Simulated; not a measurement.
# Sn3SeS2: competing structures

Computed with an electronic-structure code, DFT PBE, scalar-relativistic, plane waves, PAW. All cells share a 420 eV cutoff and Γ-centred k meshes spaced at most about 0.3 Å⁻¹ (2π included). No spin polarisation.

Energies over the elements count from the elements' standard structures at the same level, with no fitted energy shifts. The references include grey tin.

These are static total energies at zero pressure. Only the structures computed here compete, so a lower one can exist. Weakly bound directions are ill-defined at this level, which has no dispersion term (P2_1, Cmcm, P2_1/m), and this can change margins and order among such cells. Kohn–Sham gaps at this level usually fall short of measured ones. The reference forms of S and Se are held partly by dispersion forces, which this level lacks.

Invented guesses were relaxed alike, and ends that match in structure were merged. ΔE counts from the first row. Coordination counts S or Se atoms around Sn (for each partner element, those within 1.25 times its shortest distance or 1.15 times the sum of covalent radii, where it is the nearest in units of that sum or under 1.3; a plus sign parts groups by distance over the sum of covalent radii; the shortest distance is added where it exceeds 1.18 times the sum of covalent radii; a slash parts the counts of unlike sites). The ends were matched against large subsets of the Crystallography Open Database and the Materials Project, so a missing match doesn't prove that a structure is unreported.

```csv
#,reached from,type and space group,atoms,Å³/atom,coordination,ΔE (meV/atom),gap on mesh (eV),in databases,checks
1,"a relaxed cell, shaken at random and relaxed again",P2_1 (No. 4),12,26.7,Sn 3+2,0,0.83,no match,-
2,S/Se ordered on a cell of SnS,Cmcm (No. 63),12,26.0,Sn 1+4/5,9,0.23,no match,-
3,S/Se ordered on a cell of SnSe,P2_1/m (No. 11),12,26.0,Sn 1+4/5/5+1,9,0.44,no match,-
4,Se and S ordered on rock salt sites,P-3m1 (No. 164),6,25.9,Sn 6/6 from 2.9 Å,25,0.42,no match,imaginary modes on a 2×2×1 q mesh (to 46i cm⁻¹)
5,Se and S ordered on rock salt sites,I4/mmm (No. 139),6,26.0,Sn 6,31,0.15,no match,imaginary modes at Γ (to 67i cm⁻¹)
```

The lowest: Space group P2_1 (No. 4), monoclinic, a = 6.257 Å, b = 4.390 Å, c = 11.885 Å, β = 100.7°. Sn on its first site is surrounded by 2 S at 2.70–2.71 Å, 1 Se at 2.76 Å and 2 S at 3.37–3.38 Å; Sn on its second site has 2 S at 2.62–2.72 Å, 1 Se at 2.83 Å, 1 S at 3.27 Å and 1 Se at 3.32 Å; around Sn on its third site lie 2 S at 2.63–2.73 Å, 1 Se at 2.85 Å, 1 S at 3.26 Å and 1 Se at 3.32 Å; Se is surrounded by 3 Sn at 2.76–2.85 Å; S on its first site has 3 Sn at 2.62–2.72 Å; 1 more site not described. Its energy over the elements is −0.441 eV/atom. A negative formation energy is needed for stability but isn't enough: competing phases decide. An observed structure of this formula, if there is one, may be missing.

```cif
data_structure
_symmetry_space_group_name_H-M 'P 1'
_symmetry_Int_Tables_number 1
_cell_length_a 6.2570
_cell_length_b 4.3896
_cell_length_c 11.8852
_cell_angle_alpha 90.000
_cell_angle_beta 100.659
_cell_angle_gamma 90.000
_cell_volume 320.80
loop_
_atom_site_label
_atom_site_type_symbol
_atom_site_fract_x
_atom_site_fract_y
_atom_site_fract_z
_atom_site_occupancy
Sn1 Sn 0.45455 0.19100 0.70931 1
Sn2 Sn 0.13218 0.21173 0.38145 1
Sn3 Sn 0.78466 0.21366 0.03554 1
Sn4 Sn 0.86782 0.71173 0.61855 1
Sn5 Sn 0.54545 0.69100 0.29069 1
Sn6 Sn 0.21534 0.71366 0.96446 1
Se1 Se 0.06968 0.28994 0.78536 1
Se2 Se 0.93032 0.78994 0.21464 1
S1 S 0.75897 0.29682 0.44748 1
S2 S 0.42504 0.29710 0.11584 1
S3 S 0.24102 0.79682 0.55252 1
S4 S 0.57496 0.79710 0.88416 1
```

The second: Space group Cmcm (No. 63), orthorhombic, a = 4.174 Å, b = 11.926 Å, c = 12.551 Å. Sn on a site of symmetry m has 1 S at 2.60 Å, 2 S at 2.93 Å and 2 Se at 3.02 Å; Sn on a site of symmetry m2m is surrounded by 1 Se at 2.74 Å and 4 S at 2.95 Å; around Se lie 1 Sn at 2.74 Å and 4 Sn at 3.02 Å; around S lie 1 Sn at 2.60 Å and 4 Sn at 2.93–2.95 Å. Counting S or Se atoms around Sn, the first has Sn 3+2 and the second has Sn 1+4/5. Shaken at random and relaxed again, row 2 came back. Shaken at random and relaxed again, row 3 falls into row 1, 9 meV/atom lower, so it is a saddle point or a shallow minimum. Shaken at random and relaxed again, row 4 came back. Cells without such a test can be saddle points.

```xyz
12
Lattice="2.0871 -5.9631 0.0000 2.0871 5.9631 0.0000 0.0000 0.0000 12.5508" Properties=species:S:1:pos:R:3 pbc="T T T"
Sn    2.0871    1.5162    0.9527
Sn    2.0871    1.5162    5.3227
Sn    2.0871    1.6048    9.4131
Sn    2.0871   -1.6048    3.1377
Sn    2.0871   -1.5162    7.2281
Sn    2.0871   -1.5162   11.5980
Se    2.0871    4.3472    9.4131
Se    2.0871   -4.3472    3.1377
S     2.0871    4.1137    1.0727
S     2.0871    4.1137    5.2027
S     2.0871   -4.1137    7.3481
S     2.0871   -4.1137   11.4780
```

Some candidate types were left out of the draw beforehand, so a known form may be missing.
